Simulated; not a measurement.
Computed with DFT PBE, scalar-relativistic, plane waves, PAW. The screen uses 420 eV, coarse Γ-centred meshes (up to 0.6 Å⁻¹ on the start cell), Gaussian smearing of 0.2 eV, tolerances of 0.08 eV/Å and 0.8 GPa and 16 steps at most, with the symmetry of each start kept. No spin polarisation. Energies are free energies per atom, good to about 0.1 eV/atom between metallic cells, end volumes are rough, and groups of ends are read at 0.1 Å.

Two trial cells of Al2W3, not yet relaxed:

A.

```yaml
crystal:
  lattice:
    - [6.85635, 0.00000, 0.00000]
    - [0.00000, 6.85635, 0.00000]
    - [0.00000, 0.00000, 3.46681]
  atoms:
    - { symbol: Al, position: [0.88000, 0.38000, 0.00000] }
    - { symbol: Al, position: [0.62000, 0.88000, 0.00000] }
    - { symbol: Al, position: [0.12000, 0.62000, 0.00000] }
    - { symbol: Al, position: [0.38000, 0.12000, 0.00000] }
    - { symbol: W, position: [0.68000, 0.18000, 0.50000] }
    - { symbol: W, position: [0.82000, 0.68000, 0.50000] }
    - { symbol: W, position: [0.32000, 0.82000, 0.50000] }
    - { symbol: W, position: [0.18000, 0.32000, 0.50000] }
    - { symbol: W, position: [0.50000, 0.50000, 0.00000] }
    - { symbol: W, position: [0.00000, 0.00000, 0.00000] }
```

B.

```yaml
crystal:
  lattice:
    - [3.71809, 0.00000, 0.00000]
    - [0.00000, 3.71809, 0.00000]
    - [0.00000, 0.00000, 5.47630]
  atoms:
    - { symbol: Al, position: [0.00000, 0.00000, 0.72113] }
    - { symbol: Al, position: [0.50000, 0.50000, 0.28981] }
    - { symbol: W, position: [0.50000, 0.00000, 0.99346] }
    - { symbol: W, position: [0.00000, 0.50000, 0.99346] }
    - { symbol: W, position: [0.00000, 0.00000, 0.27214] }
```

Problem. Which is lower as given, and which after relaxing?

Solution. As given, A is lower by 1.54 eV/atom. Relaxed, A is lower by 0.42 eV/atom, so the order holds. A goes from P4/mbm at 16.3 Å³/atom to P4/mbm at 15.4 Å³/atom and gains 0.07 eV/atom. B goes from P4mm at 15.1 Å³/atom to P4mm at 18.9 Å³/atom and gains 1.19 eV/atom. The closest pair in A goes from Al–Al at 2.33 Å to Al–Al at 2.48 Å. The closest pair in B goes from Al–W at 2.38 Å to W–W at 2.61 Å. At the end: counting all near atoms (those within 1.25 times the shortest distance at each site; a plus sign parts nearer from farther groups; a slash parts the counts of unlike sites), A has Al 9, W 6+4/4+8 and B has Al 5/4+4, W 9/10. The lowest end among all the guesses of this search lies 0.24 eV/atom under the better of the two.

Spin–orbit coupling, which can matter for W, is left out.

Time and hardware: of two of the runs behind this (PBE cell relaxation; inputs of 5 to 10 atoms), the shorter took 32 s of wall time and the longer 47 s, on one thread of Intel Xeon Platinum 8259CL (Skylake/Cascade Lake). Launch command: `dft run input.yaml --threads 1 --pin off --max-ram 2560MiB --backend cpu --events-out ev --progress --plain --runs-dir out`. The hosts were shared, so the times are rough. The program was a development build.
